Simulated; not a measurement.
KLiI₂ (ordering on rocksalt): the band gap by level of theory

All numbers come from a PAW code. These are computed values for a non-magnetic cell that may be hypothetical; none is a measurement.

KLiI₂, ordered on the rocksalt lattice (R-3m) with 4 atoms a cell, relaxed with r2SCAN. It is trigonal, R-3m (No. 166); a = 4.572 Å, c = 23.418 Å in the conventional setting, 35.33 Å³ an atom. Around Li lie 6 I at 3.11 Å; around K lie 6 I at 3.47 Å; around I lie 3 Li at 3.11 Å and 3 K at 3.47 Å.

Relaxed lattice by functional, symmetry kept:
```
functional  k mesh  a (Å)   c (Å)  volume (Å³/atom)
       PBE   6×6×6  4.593  23.532             35.83
    r2SCAN   6×6×6  4.572  23.418             35.33
```

Band edges at fixed r2SCAN geometry:
```csv
level,k mesh,gap (eV),kind,edges,least direct gap (eV),rough cost
PBE+SOC,6×6×6,3.53,direct,Γ,3.53,2.4 core-minutes
r2SCAN,6×6×6,4.56,direct,Γ,4.56,40 core-seconds
HSE06,4×4×4,4.85,indirect,"(-0.062, -0.062, -0.021) → Γ",4.85,13 core-minutes
PBE0,4×4×4,5.53,indirect,"(-0.062, -0.062, -0.021) → Γ",5.53,13 core-minutes
```
Wave cutoffs: 420 eV, 500 eV (r2SCAN).
Points off the special ones are mesh points or PBE's searched band edges, reused at the other levels. PBE's own run along the path (3.86 eV) came before the search for the edges and missed one, so it isn't listed.
Costs come from shared machines and give only the order.

The HSE06 gap is indirect, 4.849 eV (k = (-0.062, -0.062, -0.021) to Γ), below the direct gap of 4.849 eV at Γ. Least and direct gap differ so little that the kind isn't settled.

Direct and least gap lie within 0.04 eV at some levels, so the kind of gap isn't settled.

Only the levels marked +SOC include spin-orbit coupling.

Coordinates of k points refer to the reciprocal vectors of the primitive cell of the runs.
